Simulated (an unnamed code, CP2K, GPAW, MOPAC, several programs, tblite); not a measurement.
Many methods on one cell: SiS2 (3R-MoS2 type)

SiS2 built on the 3R-MoS2 prototype, relaxed with r2SCAN+rVV10 in the unnamed code, was computed with several methods. Space group R3m (No. 160), trigonal; conventional cell a = 3.227 Å, c = 18.030 Å, 18.06 Å³ an atom. Si has 6 S at 2.36 Å; S has 3 Si at 2.36 Å. Values at 0 K without nuclear motion; spin polarisation is off, and the phase may be a hypothetical one.

```cif
data_structure
_symmetry_space_group_name_H-M 'R3m:H'
_symmetry_Int_Tables_number 160
_cell_length_a 3.2265
_cell_length_b 3.2265
_cell_length_c 18.0298
_cell_angle_alpha 90.000
_cell_angle_beta 90.000
_cell_angle_gamma 120.000
_cell_volume 162.55
loop_
_atom_site_label
_atom_site_type_symbol
_atom_site_symmetry_multiplicity
_atom_site_Wyckoff_symbol
_atom_site_fract_x
_atom_site_fract_y
_atom_site_fract_z
_atom_site_occupancy
Si1 Si 3 a 0.66667 0.33333 0.33333 1
S1 S 3 a 0.33333 0.66667 0.08031 1
S2 S 3 a 0.00000 0.00000 0.25303 1
```

Gaps and times are for a single point on this cell; volume and bulk modulus come from each method's own relaxation or energy curve at fixed shape, which is too stiff where a cell has free coordinates or axes. Times are rough, from shared hosts (Arm Neoverse V1), and each method has its own mesh and cell size. A double dagger marks a value from a curve with shape and coordinates held. PM6 (MOPAC), PM7 (MOPAC), GFN1-xTB (tblite), GFN2-xTB (tblite) treat a cluster of cells at its zone centre, which samples few k points: where these miss a band edge, the gap comes out too large for that reason alone. Gaps from k meshes are read at a limited set of points (mesh, symmetry points, PBE's band edges), so each method's own least gap may be somewhat smaller. xTB and the PM methods were fitted mostly to molecules, and can miss a solid's gap by electronvolts. Minimal bases can be far off for gaps. Curves at held shape can't give the bulk modulus of a layered or molecular crystal, so none is listed. GLLB-SC's gap includes the derivative discontinuity. d marks a direct gap, i an indirect one (no mark: not told apart), a dash a value that wasn't computed or didn't pass its checks.

```
                              method              kind  gap (eV)  own volume (Å³/atom)  bulk modulus (GPa)  atoms computed  processor time
light PBE (260 eV and a coarse mesh)  light plane-wave    0.07 i                18.82‡                   –               3           1.1 s
                   GFN1-xTB (tblite)     tight binding      3.43                18.17‡                   –              81               –
              PBE/single zeta (GPAW)       small basis    0.22 i                     –                   –               3               –
                   GFN2-xTB (tblite)     tight binding      2.12                17.73‡                   –              81               –
                                 PBE         semilocal    0.09 i                     –                   –               3            11 s
                      PBE/SZV (CP2K)       small basis    1.28 i                     –                   –               3               –
                     PBE/DZVP (CP2K)       small basis    0.08 i                18.58‡                   –               3               –
                              r2SCAN         semilocal    0.35 i                     –                   –               3            27 s
                         PM7 (MOPAC)    semi-empirical      4.90                18.05‡                   –              81               –
                         PM6 (MOPAC)    semi-empirical      5.17                     –                   –              81               –
                      GLLB-SC (GPAW)   model potential      0.67                     –                   –               3               –
```

Against r2SCAN (0.35 eV) and with closed or daggered gaps left aside, the nearest gap at the points sampled is that of PBE/single zeta (GPAW) (-0.13 eV) and the farthest that of PM6 (MOPAC) (+4.82 eV). r2SCAN is only a yardstick of convenience: semilocal gaps usually lie below measured ones, which GLLB-SC and hybrids aim to mend.
